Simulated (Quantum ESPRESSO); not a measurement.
# SiC (Moissanite 3C): modes at Γ and the response to a field, part 2 of 4

Aim: the zone-centre modes of SiC (Moissanite 3C).

Quantum ESPRESSO 7.5; DFT LDA, scalar-relativistic, plane waves, PseudoDojo norm-conserving pseudopotentials.

So far. Step 2 (A first look): A gap of 1.3 eV opens on this mesh, so the crystal is taken as an insulator; the start stands at -4.9 GPa. Step 4 (Self-consistent run for the response): The cell stands at 0.0060 GPa, close enough for phonons.

### 5. Linear response at Γ

At q = 0 one unit cell holds all displacements; symmetry groups them into irreducible representations that are solved one by one. The response to a field gives ε∞ and the Born charges, which polar modes need.

Input file ph.in:

```
phonons
&inputph
   prefix = 'x'
   outdir = './tmp'
   fildyn = 'g.dyn'
   tr2_ph = 1.0d-18
   epsil = .true.
/
0.000000000000 0.000000000000 0.000000000000
```

Started as:

```bash
> OMP_NUM_THREADS=1 mpirun -n 4 ph.x -nk 4 -in ph.in > ph.out
```

What it wrote:

```text
[banners, grids, parts of the stress and lines that vanish by symmetry left out]
[banner, memory and clock lines left out]
Program PHONON v.7.5

     ./tmp/x.save/

     IMPORTANT: XC functional enforced from input :
     Exchange-correlation= PW
                           (   1   4   0   0   0   0   0)
     Any further DFT definition will be discarded
     Please, verify this is what you really want

     G-vector sticks info

     Reading collected, re-writing distributed wavefunctions in ./tmp/

     Number and degeneracy of irreps per q-point
       N         xq(1)         xq(2)         xq(3)   N irreps
       1   0.000000000   0.000000000   0.000000000       2
        3   3

     Calculation of q =    0.0000000   0.0000000   0.0000000

     phonons

     bravais-lattice index     =            0
     lattice parameter (alat)  =       5.7799  a.u.
     unit-cell volume          =     136.5386 (a.u.)^3
     number of atoms/cell      =            2
     number of atomic types    =            2
     kinetic-energy cut-off    =      90.0000  Ry
     charge density cut-off    =     360.0000  Ry
     convergence threshold     =      1.0E-18
     beta                      =       0.7000
     number of iterations used =            4
     Exchange-correlation= PW
                           (   1   4   0   0   0   0   0)

     celldm(1)=    5.77994  celldm(2)=    0.00000  celldm(3)=    0.00000
     celldm(4)=    0.00000  celldm(5)=    0.00000  celldm(6)=    0.00000

     crystal axes: (cart. coord. in units of alat)
               a(1) = ( -0.7071  0.0000  0.7071 )
               a(2) = (  0.0000  0.7071  0.7071 )
               a(3) = ( -0.7071  0.7071  0.0000 )

     reciprocal axes: (cart. coord. in units 2 pi/alat)
               b(1) = ( -0.7071 -0.7071  0.7071 )
               b(2) = (  0.7071  0.7071  0.7071 )
               b(3) = ( -0.7071  0.7071 -0.7071 )

     Atoms inside the unit cell:

     Cartesian axes

     site n.  atom      mass           positions (alat units)
        1  Si     28.0850   tau(    1) = (    0.00000    0.00000    0.00000  )
        2  C      12.0110   tau(    2) = (   -0.35355    0.35355    0.35355  )

     Computing dynamical matrix for
                    q = (   0.0000000   0.0000000   0.0000000 )

     25 Sym.Ops. (with q -> -q+G )

     G cutoff =  304.6420  (  15665 G-vectors)     FFT grid: ( 36, 36, 36)
     number of k points=    72
                       cart. coord. in units 2pi/alat
        k(    1) = (   0.0000000   0.0000000   0.0000000), wk =   0.0011574
        k(    2) = (  -0.0589256   0.0589256  -0.0589256), wk =   0.0092593
        k(    3) = (  -0.1178511   0.1178511  -0.1178511), wk =   0.0092593
        [... further k-points left out ...]

     PseudoPot. # 1 for Si read from file:
     ./pseudo/Si.upf
     Pseudo is Norm-conserving + core correction, Zval =  4.0
     Using radial grid of 1510 points,  6 beta functions with:
                l(1) =   0
                l(2) =   0
                l(3) =   1
                l(4) =   1
                l(5) =   2
                l(6) =   2

     PseudoPot. # 2 for C  read from file:
     ./pseudo/C.upf
     Pseudo is Norm-conserving + core correction, Zval =  4.0
     Using radial grid of 1234 points,  4 beta functions with:
                l(1) =   0
                l(2) =   0
                l(3) =   1
                l(4) =   1

     Mode symmetry, T_d (-43m)  point group:

     Electric field:
     Dielectric constant
     Born effective charges as d Force / d E

     Atomic displacements:
     There are    2 irreducible representations

     Representation     1      3 modes -  To be done

     Representation     2      3 modes -  To be done

     Alpha used in Ewald sum =   2.8000

     Electric Fields Calculation

      iter #   1   av.it.:   6.8
      thresh= 1.000E-02 alpha_mix =  0.700 |ddv_scf|^2 =  7.689E-08

      iter #   2   av.it.:  11.5
      thresh= 2.773E-05 alpha_mix =  0.700 |ddv_scf|^2 =  7.599E-10

      iter #   3   av.it.:  11.8
      thresh= 2.757E-06 alpha_mix =  0.700 |ddv_scf|^2 =  4.045E-11

      iter #   4   av.it.:  11.9
      thresh= 6.360E-07 alpha_mix =  0.700 |ddv_scf|^2 =  2.774E-13

      iter #   5   av.it.:  11.2
      thresh= 5.267E-08 alpha_mix =  0.700 |ddv_scf|^2 =  3.791E-15

      iter #   6   av.it.:  11.1
      thresh= 6.157E-09 alpha_mix =  0.700 |ddv_scf|^2 =  5.979E-17

      iter #   7   av.it.:  11.7
      thresh= 7.732E-10 alpha_mix =  0.700 |ddv_scf|^2 =  1.743E-20

     End of electric fields calculation

          Dielectric constant in cartesian axis

          (       6.878850855      -0.000000000      -0.000000000 )
          (       0.000000000       6.878850855       0.000000000 )
          (      -0.000000000      -0.000000000       6.878850855 )

          Effective charges (d Force / dE) in cartesian axis without acoustic sum rule applied (asr)

           atom    1  Si    Mean Z*:        2.72195
      Ex  (        2.72195        0.00000        0.00000 )
      Ey  (        0.00000        2.72195       -0.00000 )
      Ez  (        0.00000       -0.00000        2.72195 )
           atom    2  C     Mean Z*:       -2.72347
      Ex  (       -2.72347        0.00000       -0.00000 )
      Ey  (        0.00000       -2.72347       -0.00000 )
      Ez  (       -0.00000       -0.00000       -2.72347 )

          Effective charges Sum: Mean:       -0.00151
             -0.00151        0.00000       -0.00000
              0.00000       -0.00151       -0.00000
             -0.00000       -0.00000       -0.00151

          Effective charges (d Force / dE) in cartesian axis with asr applied:
           atom    1  Si    Mean Z*:        2.72271
      E*x (        2.72271       -0.00000        0.00000 )
      E*y (       -0.00000        2.72271        0.00000 )
      E*z (        0.00000        0.00000        2.72271 )
           atom    2  C     Mean Z*:       -2.72271
      E*x (       -2.72271        0.00000       -0.00000 )
      E*y (        0.00000       -2.72271       -0.00000 )
      E*z (       -0.00000       -0.00000       -2.72271 )

     Representation #   1 modes #   1   2   3

     Self-consistent Calculation

      iter #   1   av.it.:   7.3
      thresh= 1.000E-02 alpha_mix =  0.700 |ddv_scf|^2 =  2.144E-07

      iter #   2   av.it.:  11.8
      thresh= 4.631E-05 alpha_mix =  0.700 |ddv_scf|^2 =  2.194E-09

      iter #   3   av.it.:  12.0
      thresh= 4.684E-06 alpha_mix =  0.700 |ddv_scf|^2 =  4.774E-11

      iter #   4   av.it.:  12.1
      thresh= 6.909E-07 alpha_mix =  0.700 |ddv_scf|^2 =  2.469E-13

      iter #   5   av.it.:  11.6
      thresh= 4.969E-08 alpha_mix =  0.700 |ddv_scf|^2 =  5.016E-15

      iter #   6   av.it.:  11.8
      thresh= 7.083E-09 alpha_mix =  0.700 |ddv_scf|^2 =  2.769E-17

      iter #   7   av.it.:  11.7
      thresh= 5.262E-10 alpha_mix =  0.700 |ddv_scf|^2 =  1.653E-19

     End of self-consistent calculation

     Convergence has been achieved

     Representation #   2 modes #   4   5   6

     Self-consistent Calculation

      iter #   1   av.it.:   5.9
      thresh= 1.000E-02 alpha_mix =  0.700 |ddv_scf|^2 =  6.230E-09

      iter #   2   av.it.:  11.8
      thresh= 7.893E-06 alpha_mix =  0.700 |ddv_scf|^2 =  2.873E-10

      iter #   3   av.it.:  11.7
      thresh= 1.695E-06 alpha_mix =  0.700 |ddv_scf|^2 =  1.031E-11

      iter #   4   av.it.:  11.9
      thresh= 3.212E-07 alpha_mix =  0.700 |ddv_scf|^2 =  6.694E-14

      iter #   5   av.it.:  12.0
      thresh= 2.587E-08 alpha_mix =  0.700 |ddv_scf|^2 =  1.741E-15

      iter #   6   av.it.:  12.2
      thresh= 4.172E-09 alpha_mix =  0.700 |ddv_scf|^2 =  5.129E-18

      iter #   7   av.it.:  11.8
      thresh= 2.265E-10 alpha_mix =  0.700 |ddv_scf|^2 =  1.599E-19

     End of self-consistent calculation

     Convergence has been achieved

     Number of q in the star =    1
     List of q in the star:
          1   0.000000000   0.000000000   0.000000000

          Dielectric constant in cartesian axis

          (       6.878850855      -0.000000000      -0.000000000 )
          (       0.000000000       6.878850855       0.000000000 )
          (      -0.000000000      -0.000000000       6.878850855 )

          Effective charges (d Force / dE) in cartesian axis without acoustic sum rule applied (asr)

           atom    1  Si    Mean Z*:        2.72195
      Ex  (        2.72195        0.00000        0.00000 )
      Ey  (        0.00000        2.72195       -0.00000 )
      Ez  (        0.00000       -0.00000        2.72195 )
           atom    2  C     Mean Z*:       -2.72347
      Ex  (       -2.72347        0.00000       -0.00000 )
      Ey  (        0.00000       -2.72347       -0.00000 )
      Ez  (       -0.00000       -0.00000       -2.72347 )

          Effective charges Sum: Mean:       -0.00151
             -0.00151        0.00000       -0.00000
              0.00000       -0.00151       -0.00000
             -0.00000       -0.00000       -0.00151

          Effective charges (d Force / dE) in cartesian axis with asr applied:
           atom    1  Si    Mean Z*:        2.72271
      E*x (        2.72271       -0.00000        0.00000 )
      E*y (       -0.00000        2.72271        0.00000 )
      E*z (        0.00000        0.00000        2.72271 )
           atom    2  C     Mean Z*:       -2.72271
      E*x (       -2.72271        0.00000       -0.00000 )
      E*y (        0.00000       -2.72271       -0.00000 )
      E*z (       -0.00000       -0.00000       -2.72271 )

     Diagonalizing the dynamical matrix

     q = (    0.000000000   0.000000000   0.000000000 )

 **************************************************************************
     freq (    1) =      -0.028412 [THz] =      -0.947737 [cm-1]
     freq (    2) =      -0.028412 [THz] =      -0.947737 [cm-1]
     freq (    3) =      -0.028412 [THz] =      -0.947737 [cm-1]
     freq (    4) =      23.926420 [THz] =     798.099477 [cm-1]
     freq (    5) =      23.926420 [THz] =     798.099477 [cm-1]
     freq (    6) =      23.926420 [THz] =     798.099477 [cm-1]
 **************************************************************************

     Mode symmetry, T_d (-43m)  point group:

     freq (   1-   3) =         -0.9  [cm-1]   --> T_2  G_15 P_4   I+R
     freq (   4-   6) =        798.1  [cm-1]   --> T_2  G_15 P_4   I+R
```

Elapsed: 63 s, on 4 MPI ranks of Arm Neoverse V1, shared host; 4.2 min of CPU time.

Numbers from this step:

```yaml
miss_of_the_charge_sum_rule: 0.001520 e
largest_acoustic_frequency_at_the_zone_centre_before_the_sum_rule: -0.95 cm⁻¹
highest_optical_zone_centre_mode_no_lo_to_term: 798.1 cm⁻¹
lowest_optical_zone_centre_mode: 798.1 cm⁻¹
mean_high_frequency_dielectric_constant: 6.879
largest_born_charge_in_size_third_of_the_trace: 2.724 e
```

Born charge (rows field, columns displacement), before the sum rule (e), principal values of the symmetric part by kind of site:

| atom | atoms with these values | low | middle | high | mean |
| --- | --- | --- | --- | --- | --- |
| Si1 | 1 | 2.72 | 2.72 | 2.72 | 2.72 |
| C2 | 1 | -2.72 | -2.72 | -2.72 | -2.72 |

In full for C2:

```
-2.72  0.00  0.00
 0.00 -2.72  0.00
 0.00  0.00 -2.72
```

High-frequency dielectric tensor:

```
6.88 0.00 0.00
0.00 6.88 0.00
0.00 0.00 6.88
```

The acoustic modes at Γ come out as far as 0.9 cm⁻¹ from zero, where they should vanish, a small numerical error; the Born charges miss their sum rule by 0.0015 e, which is good.

### 6. Modes with the sum rule

A rigid shift of the crystal must cost nothing, but grids and finite bases break this; the acoustic sum rule is imposed before the matrix is diagonalised again. With Born charges the intensities follow, and the static dielectric tensor.

Input file dynmat.in:

```
&input
   fildyn = 'g.dyn'
   asr = 'simple'
   fileig = 'dynmat.eig'
   lperm = .true.
/
```

Started as:

```bash
> dynmat.x -in dynmat.in > dynmat.out
```

What it wrote:

```text
[banner, memory and clock lines left out]
Program DYNMAT v.7.5

     Reading Dynamical Matrix from file g.dyn
     ...Force constants read
     ...epsilon and Z* read
     A direction for q was not specified:TO-LO splitting will be absent

     Polarizability (A^3 units)
     multiply by 0.337882 for Clausius-Mossotti correction
         9.465455    0.000000   -0.000000
        -0.000000    9.465455   -0.000000
        -0.000000    0.000000    9.465455

     IR activities are in (D/A)^2/amu units

# mode   [cm-1]    [THz]      IR
    1      0.00    0.0000    0.0000
    2      0.00    0.0000    0.0000
    3      0.00    0.0000    0.0000
    4    798.10   23.9265   20.3291
    5    798.10   23.9265   20.3291
    6    798.10   23.9265   20.3291

Electronic dielectric permittivity tensor (relative, adimensional)
         6.878851    0.000000   -0.000000
        -0.000000    6.878851   -0.000000
        -0.000000    0.000000    6.878851

 ... with zone-center polar mode contributions
        10.243174    0.000000    0.000000
         0.000000   10.243174    0.000000
         0.000000    0.000000   10.243174
```

The job ended after 0.45 s (1 thread).

This step gave:

```
mean static dielectric constant : 10.24
```

Unit eigenvectors of the mass-weighted matrix after the sum rule; no LO-TO term. Modes at Γ, with each element's share of the kinetic energy:

| mode | frequency (cm⁻¹) | symmetry | Si % | C % |
| --- | --- | --- | --- | --- |
| 1 | 0.0 | acoustic | 70 | 30 |
| 2 | 0.0 | acoustic | 70 | 30 |
| 3 | 0.0 | acoustic | 70 | 30 |
| 4 | 798.1 | T2 | 30 | 70 |
| 5 | 798.1 | T2 | 30 | 70 |
| 6 | 798.1 | T2 | 30 | 70 |

Displacements in mode 5 (798.1 cm⁻¹), the largest set to 1:
```
Si1  0.00  0.00 -0.43
C2   0.00  0.00  1.00
```

Degenerate modes summed, no LO-TO term. Lines of the infrared spectrum (strongest = 100):

| position (cm⁻¹) | lines merged | label | IR intensity, relative |
| --- | --- | --- | --- |
| 798 | 3 | T2 | 100 |

Static dielectric tensor (ions relaxed, fixed cell):

```
10.24  0.00  0.00
 0.00 10.24  0.00
 0.00  0.00 10.24
```

The rule moves no optical mode by more than 0.1 cm⁻¹.

### 7. Modes along a direction of q (1 0 0)

A longitudinal polar mode sets up a macroscopic field that stiffens it; the term hangs on the direction from which q goes to zero.

Input file dynmat.in:

```
&input
   fildyn = 'g.dyn'
   asr = 'simple'
   fileig = 'dynmat.eig'
   q(1) = 1.0
   q(2) = 0.0
   q(3) = 0.0
/
```

Started as:

```bash
> dynmat.x -in dynmat.in > dynmat.out
```

What it wrote:

```text
[banner, memory and clock lines left out]
Program DYNMAT v.7.5

     Reading Dynamical Matrix from file g.dyn
     ...Force constants read
     ...epsilon and Z* read

     Polarizability (A^3 units)
     multiply by 0.337882 for Clausius-Mossotti correction
         9.465455    0.000000   -0.000000
        -0.000000    9.465455   -0.000000
        -0.000000    0.000000    9.465455

     IR activities are in (D/A)^2/amu units

# mode   [cm-1]    [THz]      IR
    1     -0.00   -0.0000    0.0000
    2      0.00    0.0000    0.0000
    3      0.00    0.0000    0.0000
    4    798.10   23.9265   20.3291
    5    798.10   23.9265   20.3291
    6    973.91   29.1970   20.3291
```

Wall time 0.45 s (1 thread).

This step gave:

```yaml
highest_mode_moved_by_the_lo_to_term: 973.9 cm⁻¹
```

Zone-centre frequencies as printed; negative means imaginary. Modes:

| mode | frequency (cm⁻¹) |
| --- | --- |
| 1 | 0 |
| 2 | 0 |
| 3 | 0 |
| 4 | 798.1 |
| 5 | 798.1 |
| 6 | 973.9 |

The field moves one mode, from 798 to 974 cm⁻¹; the others stay.

### 8. Self-consistent run for the response, volume × 0.94

Bonds stiffen under compression, so frequencies follow the volume; the atoms are not relaxed anew.

Input file scf.in:

```
&control
   calculation = 'scf'
   prefix = 'x'
   outdir = './tmp'
   pseudo_dir = './pseudo'
   tprnfor = .true.
   tstress = .true.
/
&system
   ibrav = 0
   nat = 2
   ntyp = 2
   ecutwfc = 90.0
   occupations = 'fixed'
   nbnd = 6
/
&electrons
   conv_thr = 1.0d-12
   mixing_beta = 0.7
   electron_maxstep = 100
/
ATOMIC_SPECIES
 Si     28.0850  Si.upf
 C      12.0110  C.upf
CELL_PARAMETERS angstrom
    -2.118616034    0.000000000    2.118616034
     0.000000000    2.118616034    2.118616034
    -2.118616034    2.118616034    0.000000000
ATOMIC_POSITIONS crystal
 Si     0.000000000   0.000000000   0.000000000
 C      0.250000000   0.250000000   0.250000000
K_POINTS automatic
 12 12 12 0 0 0
```

Started as:

```bash
> OMP_NUM_THREADS=1 mpirun -n 4 pw.x -nk 4 -in scf.in > scf.out
```

What it wrote:

```text
[banners, grids, parts of the stress and lines that vanish by symmetry left out]
[banner, memory and clock lines left out]
Program PWSCF v.7.5

[...]
kinetic-energy cutoff     =      90.0000  Ry
     charge density cutoff     =     360.0000  Ry
     scf convergence threshold =      1.0E-12
[...]
Exchange-correlation= SLA  PW   NOGX NOGC
                           (   1   4   0   0   0   0   0)
[...]
24 Sym. Ops. (no inversion) found
[...]
number of k points=    72
[...]
c_bands:  1 eigenvalues not converged
     c_bands:  2 eigenvalues not converged
[...]
c_bands:  1 eigenvalues not converged
[...]
End of self-consistent calculation
[...]
highest occupied, lowest unoccupied level (ev):    10.3388   11.5961
!    total energy              =     -20.62961695 Ry
[...]
convergence has been achieved in  16 iterations
[...]
atom    1 type  1   force =     0.00000000    0.00000000   -0.00000000
     atom    2 type  2   force =     0.00000000   -0.00000000    0.00000000
     Total force =     0.000000     Total SCF correction =     0.000000
[...]
total   stress  (Ry/bohr**3)                   (kbar)     P=      159.01
[...]
XML data file, charge density, pseudopotentials, collected wavefunctions
```

Elapsed: 7.3 s, on 4 MPI ranks; 29 s of CPU time.

Numbers from this step:

```
volume per atom   : 9.509 Å³
pressure          : 15.90 GPa
gap on the k-mesh : 1.257 eV
```

(Continued in part 3 of 4.)

[Host names and launcher messages were left out of these logs when they were recorded.]

[Logs are printed without paths, hosts, clocks, repeated set-up lines and the standing remarks that a program may print on its own settings, such as how far it seeks lower states.]

[Hosts, paths, dates, database ids (printed as entryN), source tags and the programs' standing remarks are cut or masked in the printed files.]
